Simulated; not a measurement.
# Ir, dhcp: geometry optimisation

These are results of an electronic-structure code, DFT, r2SCAN, plane waves (500 eV) with PAW, scalar-relativistic, not measurements. The PAW files were generated under PBE, with cores re-solved for the functional.

k-point mesh 13×13×4, Fermi-Dirac smearing 0.1 eV, no spin polarisation. Cell and atoms relax.

Starting structure:

```
Ir
1.0
     2.71486    0.00000    0.00000
    -1.35743    2.35114    0.00000
     0.00000    0.00000    8.86674
Ir
4
Direct
  0.00000 0.00000 0.00000
  0.00000 0.00000 0.50000
  0.33333 0.66667 0.25000
  0.66667 0.33333 0.75000
```

**Question.** The pressure at the start is 2.5 GPa. By how much does the volume change?

**Answer.** From 14.15 to 14.24 Å³ per atom, 0.6 %. The final cell has a = 2.720 Å, c = 8.891 Å (c/a = 3.269).

**Question.** How much energy does the relaxation gain?

**Answer.** 0.7 meV per atom.

Cost: the r2SCAN relaxation behind this (4 atoms in its input) needed 98 s on one thread of Intel Xeon Platinum 8259CL (Skylake/Cascade Lake). The host was shared, and the program was a development build.
